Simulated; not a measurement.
## Elastic constants of Ga₂PN: input and output

Method: DFT PBE, scalar-relativistic, plane waves, PAW.

Launched with:
```bash
dft run input.yaml --threads 2 --pin off --max-ram 7168MiB --backend cpu --events-out ev --progress --plain --runs-dir out
```

Input (bare energies are in eV):
```yaml
crystal:
  lattice:
    - [1.779465372, 1.0273748116, 5.8928657927]
    - [-1.779465372, 1.0273748116, 5.8928657927]
    - [0.0, -2.0547496231, 5.8928657927]
  atoms:
    - { symbol: Ga, position: [0.0106187836, 0.0106187836, 0.0106187836] }
    - { symbol: Ga, position: [0.4873165509, 0.4873165509, 0.4873165509] }
    - { symbol: P, position: [0.8763188031, 0.8763188031, 0.8763188031] }
    - { symbol: "N", position: [0.3757458623, 0.3757458623, 0.3757458623] }
basis:
  ecutwfc: 420
kpoints:
  mp_grid: { grid: [12, 12, 12] }
hamiltonian:
  xc: pbe
scf:
  occupations: { method: fermi_dirac, width: 0.15 }
output:
  forces: true
  stress: true
  eigenvalues: true
elastic:
  mode: clamped_ion
  amplitude: 0.005
  stencil: two_point
```

From the output:
```
--- Elastic constants: 3 strain directions × 2 members + reference (group order 6) ---
  dense FFT box of the reference and of every strained cell: 45×45×45
  strains applied: 11, 33, 23; error gains: componentwise 1.00 (the most a stress slope's error grows in a printed constant), spectral 1.41 (1 for all six strains in a standard setting)
  C = ∂σ_k/∂η_j (tension-positive GPa; Voigt order 11 22 33 23 13 12):
       207.520     51.694     40.837    -33.154      0.000      0.000
        51.694    207.520     40.837     33.154      0.000      0.000
        40.851     40.851    263.582      0.000      0.000      0.000
       -33.161     33.161      0.000     66.361      0.000      0.000
        -0.000      0.000     -0.000      0.000     66.361    -33.161
        -0.000      0.000     -0.000      0.000    -33.154     77.913
  reference stress σ⁰ (GPa):      0.004      0.004     -0.009     -0.000     -0.000     -0.000
  C* (energy form; C + prestress term) asymmetry max|C*_kj − C*_jk| = 6.962e-3 GPa — a small one proves nothing (zero by symmetry where the batch's group is 432, −43m or m−3m); a large one is finite-difference/SCF noise where every solve ...
  moduli (Voigt/Reuss/Hill, GPa): K = 105.04/104.31/104.68   G = 78.48/62.05/70.26   E = 172.25   ν = 0.226
  mechanically stable: yes (min eigenvalue of sym C = 38.48 GPa)
  strain η (Voigt 11):  stress-route row diagonal C_11 = 207.52 GPa, energy-path curvature d²(F+E_count+ΔE)/dδ²/Ω₀ = 207.53 GPa
         δ    σ_11 (GPa) F (eV) n_scf n_hpsi n_pw
    -5.000e-3      -1.0534       -8706.4288781      15  324815   1277
     5.000e-3       1.0218       -8706.4288956      11  260995   1289
  strain η (Voigt 33):  stress-route row diagonal C_33 = 263.58 GPa, energy-path curvature d²(F+E_count+ΔE)/dδ²/Ω₀ = 263.59 GPa
         δ    σ_33 (GPa) F (eV) n_scf n_hpsi n_pw
    -5.000e-3      -1.3588       -8706.4285827      14  126411   1276
     5.000e-3       1.2771       -8706.4286579      11  104037   1290
  strain η (Voigt 23):  stress-route row diagonal C_44 = 66.36 GPa, energy-path curvature d²(F+E_count+ΔE)/dδ²/Ω₀ = 66.40 GPa
         δ    σ_23 (GPa) F (eV) n_scf n_hpsi n_pw
    -5.000e-3      -0.3338       -8706.4296061      11  265574   1282
     5.000e-3       0.3298       -8706.4296064       9  224229   1283
```

The run took 87 s on 2 threads of AMD EPYC 9B45 (Zen 5) (shared host), peak memory 1.1 GiB.

The cell was built by swapping an element in a database structure (itself possibly hypothetical) and relaxing; it need not be the stable form of this composition. In a metal, frequencies and elastic constants depend on the k mesh and the smearing, soft modes and shear constants most. Spin polarisation was left out, and a magnetic state may lie lower. A semilocal functional can close a gap that the real compound has.

Clamped-ion constants are upper bounds: once the atoms relax, a strain can turn out softer or unstable.